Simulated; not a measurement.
Level of theory: DFT PBE, scalar-relativistic, plane waves, PAW. Settings: cutoff 420 eV, Γ-centred meshes spaced at most about 0.3 Å⁻¹, and about 0.25 Å⁻¹ or finer for metals (2π included), Gaussian smearing. Spin is collinear in cells that carry moments; the others ran without spin or lost their moments.

All energies are static (0 K, no zero-point motion).

Task: Order these relaxed structures of AlRu by energy, lowest first, with the energy over the lowest of them.
A. (no moments) Space group P6_3/mmc (No. 194), hexagonal, a = 2.877 Å, c = 7.910 Å. Al is surrounded by 6 Ru at 2.58 Å and 6 Al at 2.88 Å; Ru has 6 Al at 2.58 Å and 6 Ru at 2.88 Å.
B. (parallel moments up to 0.6 μB) Space group Cmmm (No. 65), orthorhombic, a = 4.884 Å, b = 9.104 Å, c = 2.836 Å. Al has 3 Ru at 2.43–2.58 Å, 2 Al at 2.51 Å, 2 Al at 2.84 Å and 2 Ru at 3.14 Å; Ru on its first site has 4 Al at 2.43 Å and 6 Ru at 2.82–2.84 Å; Ru on its second site is surrounded by 2 Al at 2.58 Å, 6 Ru at 2.82–2.84 Å and 4 Al at 3.14 Å.
C. (no moments) Space group Pm-3m (No. 221), cubic, a = 3.003 Å. Al has 8 Ru at 2.60 Å and 6 Al at 3.00 Å; Ru is surrounded by 8 Al at 2.60 Å and 6 Ru at 3.00 Å.
D. (no moments) Space group Fd-3m (No. 227), cubic, a = 6.098 Å. Around Al lie 4 Al at 2.64 Å, 4 Ru at 2.64 Å and 6 Ru at 3.05 Å; Ru has 4 Al at 2.64 Å, 4 Ru at 2.64 Å and 6 Al at 3.05 Å.

Result: C (0 meV/atom), A (272 meV/atom), D (483 meV/atom), B (910 meV/atom). Forms: C caesium chloride type, Pm-3m; A P6_3/mmc; D NaTl (B32) type, Fd-3m; B Cmmm. Counting all near atoms (those within 1.25 times the shortest distance at each site; a plus sign parts nearer from farther groups; a slash parts the counts of unlike sites): C has Al 8+6, Ru 8+6; A has Al 6+6, Ru 6+6; D has Al 8+6, Ru 8+6; B has Al 5+2, Ru 4+6/8+4. Origin: A, B and D, invented; C, reached from a cell as deposited in COD, among other starts. Shaken at random and relaxed again, C came back.

Another magnetic order may lie lower. Cells without such a test can be saddle points. Some structure types and database cells were kept out of the candidates from the start, so a known form may be missing.
